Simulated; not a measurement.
Write a Python script for the program, Python API that makes a ranking of structure types by relaxed energy of Ti3Sn on several prototypes. Use (first run): LDA, PAW, cutoff 500 eV, Gaussian smearing of 0.05 eV.

The script, `run_prototypes.py`:
```python
import warnings

import dft as az
import numpy as np
import pandas as pd
import spglib

XC = "LDA"
CUTOFF = 500
KSPACING = 0.16
SMEARING = "gaussian"
SMEARING_WIDTH = 0.05


def cu3au(a_site, b_site, a):
    return (
        az.Lattice.cubic(a)
        .space_group(221)
        .atom(a_site, [0, 0, 0])
        .atom(b_site, [0, 0.5, 0.5])
    )


def reo3(a_site, b_site, a):
    return (
        az.Lattice.cubic(a)
        .space_group(221)
        .atom(a_site, [0, 0, 0])
        .atom(b_site, [0.5, 0, 0])
    )


def fe3al(a_site, b_site, a):
    return (
        az.Lattice.fcc(a)
        .space_group(225)
        .atom(a_site, [0, 0, 0])
        .atom(b_site, [0.5, 0.5, 0.5])
        .atom(b_site, [0.25, 0.25, 0.25])
        .primitive()
    )


def run_phase(name, crystal, relax=True):
    calc = (
        crystal.calculation()
        .functional(XC)
        .basis(CUTOFF)
        .kpoints(spacing=KSPACING)
        .occupations(SMEARING, width=SMEARING_WIDTH)
        .stress()
        .band_table()
    )
    if relax:
        calc = calc.relax(force_tolerance=0.02, cell=True)
    return calc.run(threads=1, pin="off")

def bulk_modulus(name, outcome, step=0.01):
    # B = -V dP/dV from the pressures of two uniformly scaled cells, atoms held at their fractions
    pressure = []
    for factor in (1 - step, 1.0, 1 + step):
        cell = az.Crystal(lattice=az.Lattice.of(outcome.lattice.cell_ang * factor ** (1 / 3)))
        for site in outcome.report["lattice"]["sites"]:
            cell = cell.atom(site["symbol"], site["position_frac"])
        pressure.append(np.trace(run_phase(name, cell, relax=False).report["stress_gpa"]) / 3)
    slope, bend = (pressure[0] - pressure[2]) / (2 * step), abs(pressure[0] + pressure[2] - 2 * pressure[1])
    # a jump of mesh or basis between the cells shows as a kink: no modulus then
    return float(slope) if bend < 12 * step**2 * abs(slope) + 0.15 and abs(pressure[1]) < 1.5 else float("nan")


def pressure_gpa(outcome):
    return float(np.trace(outcome.report["stress_gpa"]) / 3)


def volume_per_atom(outcome):
    return abs(np.linalg.det(outcome.lattice.cell_ang)) / len(outcome.lattice.sites)


def space_group(outcome):
    sites = outcome.report["lattice"]["sites"]
    kinds = sorted({site["symbol"] for site in sites})
    cell = (outcome.lattice.cell_ang, [site["position_frac"] for site in sites], [kinds.index(site["symbol"]) for site in sites])
    return spglib.get_spacegroup(cell, symprec=0.01)

warnings.simplefilter("ignore", az.DeckWarning)

phases = {}
phases["Cu3Au"] = cu3au("Sn", "Ti", 4.16)
phases["ReO3"] = reo3("Sn", "Ti", 4.54)
phases["Fe3Al"] = fe3al("Sn", "Ti", 6.61)

done = {}
for name, crystal in phases.items():
    try:
        done[name] = run_phase(name, crystal)
    except az.NonConvergedError as error:
        print(name, "did not converge:", str(error)[:120])

energy = {name: o.report["energy_sigma0_ev"] / len(o.lattice.sites) for name, o in done.items()}
lowest = min(energy.values())
rows = [(name, len(o.lattice.sites), 1000 * (energy[name] - lowest), pressure_gpa(o), volume_per_atom(o), space_group(o), bulk_modulus(name, o)) for name, o in done.items()]
rows.sort(key=lambda row: row[2])
print(pd.DataFrame(rows, columns=["phase", "atoms", "dE (meV/atom)", "P (GPa)", "V (A^3/atom)", "space group", "B (GPa)"]).round(4).to_string(index=False))
print("order:", " < ".join(row[0] for row in rows))
```

```console
$ python run_prototypes.py
phase  atoms  dE (meV/atom)  P (GPa)  V (A^3/atom) space group  B (GPa)
Cu3Au      4         0.0000   0.0045       16.8117 Pm-3m (221) 131.6791
Fe3Al      4        86.8085   0.0019       16.6634 Fm-3m (225) 134.1725
 ReO3      4      2245.9020   0.0230       32.4031 Pm-3m (221)  52.1510
order: Cu3Au < Fe3Al < ReO3
```

Caveats:
- No spin polarisation was allowed.
- Pressure is positive in compression.
- The cells are built on prototypes, so most aren't the phase found in nature. Rows bear the name of their start, and a relaxation keeps or raises the symmetry. Differences under about 40 meV an atom lie within the error of mesh and functional.
- Run time: 4.3 min on 1 thread of Arm Neoverse V1, on a shared host, peak memory 0.6 GiB.
